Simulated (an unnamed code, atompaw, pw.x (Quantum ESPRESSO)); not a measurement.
Ti: does the PAW (atompaw) potential hold in the solid?

Ti (Z = 22), PAW, made with atompaw 4.2.0.5 (PBEsol, scalar-relativistic). Core [Ne] 3s2, reference 3p6 3d2 4s2 4p0. Waves: 4s (bound); 4s channel at 4.5 Ry; 3p (bound); 4p (bound, empty); 3d (bound); 3d channel at 4.9 Ry; 4f channel at 0.05 Ry. Local part: troulliermartins scheme with l = 4 at 0 Ry, radius 2.02 bohr. Core correction: smooth core density matched at 1.80 bohr. Augmentation charge: sinc compensation charge, radius 2.10 bohr; PAW radius 2.90 bohr; waves and projectors: bloechl.

Crystal test: bcc Ti in pw.x 7.5, no spin, 14³ k-points, Fermi–Dirac smearing 0.01 Ry, cutoffs 45/450 Ry. The reference is all-electron LAPW (unnamed code) with the same functional, mesh and smearing; V0 and B0 come from Birch–Murnaghan fits to the pressures at five volumes. Errors are pseudo minus all-electron; Δ is the rms difference of the E(V) curves that follow from these fits, minima aligned, over ±6 % about the mean V0. Mesh and smearing are coarse, so the numbers serve the comparison and aren't converged zero-temperature values; the lattice is a test structure that the element need not adopt.

All-electron: a0 = 3.218 Å (V0 = 16.66 Å³/atom), B0 = 110.7 GPa.

**Question.** How far does the potential miss the all-electron equation of state?

**Answer.** mean pressure error (GPa): -4.76; a0 (Å): 3.169; a0 error (%): -1.51; B0 error (%): -0.1; Δ (meV/atom): 18.0. The largest radius (2.90 bohr) exceeds half the bond length (2.63 bohr), so the spheres overlap, which is one possible source of error among others. This is a poor potential for the solid.

```tsv
V (Å³/atom)	P all-electron (GPa)	P pseudo (GPa)
15.812	6.28	0.72
16.228	3.02	-2.11
16.644	0.09	-4.62
17.060	-2.55	-6.90
17.476	-4.91	-8.94
```

**Question.** At the middle volume, how do free energy and pressure move when the wave cutoff is lowered (ecutrho held at 450 Ry)?

**Answer.**

```csv
cutoff (Ry),shift of F (meV/atom),shift of P (GPa)
20,+2044.9,-89.28
27,+149.6,-9.92
36,+5.1,-0.09
```

Input at the middle volume:

```
&control
  calculation='scf', prefix='x', pseudo_dir='./', outdir='./tmp', tstress=.true., disk_io='low'
/
&system
  ibrav=0, nat=1, ntyp=1, ecutwfc=45, ecutrho=450, nbnd=12,
  occupations='smearing', smearing='fd', degauss=0.01
/
&electrons
  conv_thr=1e-09, mixing_beta=0.4, electron_maxstep=70
/
ATOMIC_SPECIES
Ti 1.0 Ti.UPF
CELL_PARAMETERS angstrom
  -1.60841916 1.60841916 1.60841916
  1.60841916 -1.60841916 1.60841916
  1.60841916 1.60841916 -1.60841916
ATOMIC_POSITIONS crystal
Ti 0.0000 0.0000 0.0000
K_POINTS automatic
14 14 14 0 0 0
```

```bash
pw.x < Ti.scf.in > Ti.scf.out
```

Lines of the output:

```
Message from routine setup:
     using ibrav=0 with symmetry is DISCOURAGED, use correct ibrav instead
     lattice parameter (alat)  =       5.2645  a.u.
     unit-cell volume          =     112.3193 (a.u.)^3
     number of electrons       =        10.00
     number of Kohn-Sham states=           12
     kinetic-energy cutoff     =      45.0000  Ry
     charge density cutoff     =     450.0000  Ry
     scf convergence threshold =      1.0E-09
     Exchange-correlation= SLA PW PSX PSC
     number of k points=   104  Fermi-Dirac smearing, width (Ry)=  0.0100
     iteration #  1     ecut=    45.00 Ry     beta= 0.40
     total energy              =    -144.55021090 Ry
     estimated scf accuracy    <       0.01337467 Ry
     iteration #  2     ecut=    45.00 Ry     beta= 0.40
     total energy              =    -144.55130272 Ry
     estimated scf accuracy    <       0.00126093 Ry
     iteration #  3     ecut=    45.00 Ry     beta= 0.40
     total energy              =    -144.55165612 Ry
     estimated scf accuracy    <       0.00014543 Ry
     iteration #  4     ecut=    45.00 Ry     beta= 0.40
     total energy              =    -144.55173662 Ry
     estimated scf accuracy    <       0.00000569 Ry
     iteration #  5     ecut=    45.00 Ry     beta= 0.40
     total energy              =    -144.55174896 Ry
     estimated scf accuracy    <       0.00001085 Ry
     iteration #  6     ecut=    45.00 Ry     beta= 0.40
     total energy              =    -144.55174943 Ry
     estimated scf accuracy    <       0.00000263 Ry
     iteration #  7     ecut=    45.00 Ry     beta= 0.40
     total energy              =    -144.55175032 Ry
     estimated scf accuracy    <       0.00000008 Ry
     iteration #  8     ecut=    45.00 Ry     beta= 0.40
     total energy              =    -144.55175045 Ry
     estimated scf accuracy    <       0.00000003 Ry
     iteration #  9     ecut=    45.00 Ry     beta= 0.40
     total energy              =    -144.55175045 Ry
     estimated scf accuracy    <          5.2E-09 Ry
     iteration # 10     ecut=    45.00 Ry     beta= 0.40
     the Fermi energy is    12.9868 ev
!    total energy              =    -144.55175045 Ry
     estimated scf accuracy    <          4.4E-10 Ry
     smearing contrib. (-TS)   =      -0.00959264 Ry
     The total energy is F=E-TS. E is the sum of the following terms:
     one-electron contribution =     -16.70808167 Ry
     hartree contribution      =      11.16290311 Ry
     xc contribution           =     -11.49517276 Ry
     ewald contribution        =     -59.86621692 Ry
     one-center paw contrib.   =     -67.63558957 Ry
     convergence has been achieved in  10 iterations
          total   stress  (Ry/bohr**3)                   (kbar)     P=      -46.18
```

The run at the middle volume (104 k-points, 10 iterations) took about 31 s on one core of a shared host (Intel(R) Xeon(R) Platinum 8124M CPU @ 3.00GHz, 72 threads, 138 GiB, load 20).
